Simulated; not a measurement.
Method: DFT PBE, scalar-relativistic, plane waves, PAW. Settings: cutoff 420 eV, Γ-centred meshes spaced at most about 0.3 Å⁻¹, and about 0.25 Å⁻¹ or finer for metals (2π included), Gaussian smearing. No spin polarisation.

These are static total energies at zero pressure.

Two relaxed structures of Ga₄SbAs₃:

A.

```cif
data_structure
_symmetry_space_group_name_H-M 'P-43m'
_symmetry_Int_Tables_number 215
_cell_length_a 5.8677
_cell_length_b 5.8677
_cell_length_c 5.8677
_cell_angle_alpha 90.000
_cell_angle_beta 90.000
_cell_angle_gamma 90.000
_cell_volume 202.02
loop_
_atom_site_label
_atom_site_type_symbol
_atom_site_symmetry_multiplicity
_atom_site_Wyckoff_symbol
_atom_site_fract_x
_atom_site_fract_y
_atom_site_fract_z
_atom_site_occupancy
Ga1 Ga 4 e 0.74179 0.74179 0.25821 1
Sb1 Sb 1 a 0.00000 0.00000 0.00000 1
As1 As 3 c 0.00000 0.50000 0.50000 1
```

B.

```cif
data_structure
_symmetry_space_group_name_H-M 'P3m1'
_symmetry_Int_Tables_number 156
_cell_length_a 4.1352
_cell_length_b 4.1352
_cell_length_c 13.6399
_cell_angle_alpha 90.000
_cell_angle_beta 90.000
_cell_angle_gamma 120.000
_cell_volume 201.99
loop_
_atom_site_label
_atom_site_type_symbol
_atom_site_symmetry_multiplicity
_atom_site_Wyckoff_symbol
_atom_site_fract_x
_atom_site_fract_y
_atom_site_fract_z
_atom_site_occupancy
Ga1 Ga 1 b 0.33333 0.66667 0.50348 1
Ga2 Ga 1 b 0.33333 0.66667 0.98911 1
Ga3 Ga 1 c 0.66667 0.33333 0.26174 1
Ga4 Ga 1 c 0.66667 0.33333 0.74620 1
Sb1 Sb 1 b 0.33333 0.66667 0.18624 1
As1 As 1 b 0.33333 0.66667 0.68705 1
As2 As 1 c 0.66667 0.33333 0.44418 1
As3 As 1 c 0.66667 0.33333 0.93000 1
```

Problem. Which would you expect to be lower, and how large is the difference?

Solution. A is lower, by 13 meV/atom. A has Sb and As ordered on zinc blende sites, space group P-43m (No. 215), 25.3 Å³/atom and no gap on its mesh; B has Sb and As ordered on wurtzite sites, space group P3m1 (No. 156), 25.2 Å³/atom and no gap. Counting As or Sb atoms around Ga (for each partner element, those within 1.25 times its shortest distance or 1.15 times the sum of covalent radii, where it is the nearest in units of that sum or under 1.3), A and B both have Ga 4. Both come from invented guesses. Shaken at random and relaxed again, A came back.

For metals, differences of a few meV/atom aren't resolved. These runs have no spin–orbit coupling, which can matter for Sb. The zero gap of P-43m, P3m1 may come from the functional, which often closes small gaps. Cells without such a test can be saddle points.
